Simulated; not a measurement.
## ThPt2Si2 (ThCr2Si2-type structure)

**The experiment.** The Crystallography Open Database holds a cell as deposited of tetragonal ThPt2Si2 (space group I4/mmm), temperature not stated (1985): a, c = 4.255, 9.784 Å, 17.72 Å³/atom.

Method: PBE, scalar-relativistic; no spin polarisation; PAW, 420 eV, Γ-centred 10×10×10 mesh, 0.05 eV Gaussian smearing. The datasets are the program's generated set soft_2.

```cif
data_structure
_symmetry_space_group_name_H-M 'I4/mmm'
_symmetry_Int_Tables_number 139
_cell_length_a 4.2692
_cell_length_b 4.2692
_cell_length_c 9.9600
_cell_angle_alpha 90.000
_cell_angle_beta 90.000
_cell_angle_gamma 90.000
_cell_volume 181.53
loop_
_atom_site_label
_atom_site_type_symbol
_atom_site_symmetry_multiplicity
_atom_site_Wyckoff_symbol
_atom_site_fract_x
_atom_site_fract_y
_atom_site_fract_z
_atom_site_occupancy
Th1 Th 2 a 0.00000 0.00000 0.00000 1
Pt1 Pt 4 d 0.00000 0.50000 0.25000 1
Si1 Si 4 e 0.00000 0.00000 0.38053 1
```

The start was a prototype's sites filled with these elements; the Crystallography Open Database holds the compound in this structure.

The cell above was scaled in volume, and shape and atoms were relaxed at each volume within its symmetry. Energies are counted from the cell above.

Cell and atoms are those of this level's equilibrium.

| V (Å³/atom) | ΔE (meV/atom) | P from the stress (GPa) |
| --- | --- | --- |
| 17.155 | 30.51 | 10.38 |
| 17.427 | 15.58 | 7.20 |
| 17.790 | 3.70 | 3.37 |
| 18.153 | 0.00 | 0.02 |
| 18.516 | 3.41 | -2.96 |
| 18.879 | 13.11 | -5.61 |
| 19.424 | 38.31 | -9.09 |
| 19.968 | 74.22 | -11.95 |

Problem. Do the energies and the pressures agree? Compare −ΔE/ΔV between neighbouring points (1 meV/Å³ = 0.1602 GPa) with the mean of their pressures.

Solution. 
```
interval (Å³/atom)  −ΔE/ΔV (GPa)  mean P (GPa)
    17.15 to 17.43           8.8           8.8
    17.43 to 17.79           5.2           5.3
    17.79 to 18.15           1.6           1.7
    18.15 to 18.52          -1.5          -1.5
    18.52 to 18.88          -4.3          -4.3
    18.88 to 19.42          -7.4          -7.4
    19.42 to 19.97         -10.6         -10.5
```
They differ by 0.06 GPa at most.

Problem. What do the two routes give for V0, B0 and B0′?

Solution. A third-order Birch–Murnaghan fit of the energies: V0 = 18.16 Å³/atom, B0 = 159 GPa, B0′ = 4.9. A polynomial of P in ln V, with B = −dP/d ln V at P = 0: V0 = 18.15 Å³/atom, B0 = 159 GPa, B0′ = 5.0.

B0·V0 = 158.5 GPa × 18.16 Å³ = 17.96 eV/atom sets the scale: near the minimum ΔE ≈ ½ B0 V0 x², with x = V/V0 − 1, and a pressure of 1.6 GPa squeezes the volume by about 1 %. At the ends of the curve: x = −5.5 % predicts 27.3 meV/atom and the run gives 30.5; x = +10.0 % predicts 89.5 meV/atom and the run gives 74.2. Compression costs more and expansion less than the parabola says, since the crystal stiffens as it shrinks; B0′ measures that.

**Against experiment.** PBE gives 4.269, 9.960 Å and 18.15 Å³/atom, +2.5 % in volume (+0.8 % in length) from the database's cell. The axes miss by +0.3 %, +1.8 %. PBE usually overestimates volumes by a few per cent. Spin–orbit coupling, left out, also moves the volume of such heavy elements' compounds.

For elements this heavy, spin–orbit coupling would shift levels and gaps; it isn't included here. The run is a metal.

Wall-clock times with 5 atoms in the input, where recorded: PBE fixed-volume relaxation (7 runs), 22 to 25 s each; PBE single point, 39 s. They ran on 4 threads of Arm Neoverse V1. Launch command: `dft run input.yaml --threads 4 --pin off --max-ram 8192MiB --backend cpu --events-out ev --progress --plain --runs-dir out`. This isn't a like-for-like benchmark. The hosts were shared, so the times are rough. The program was a development build.
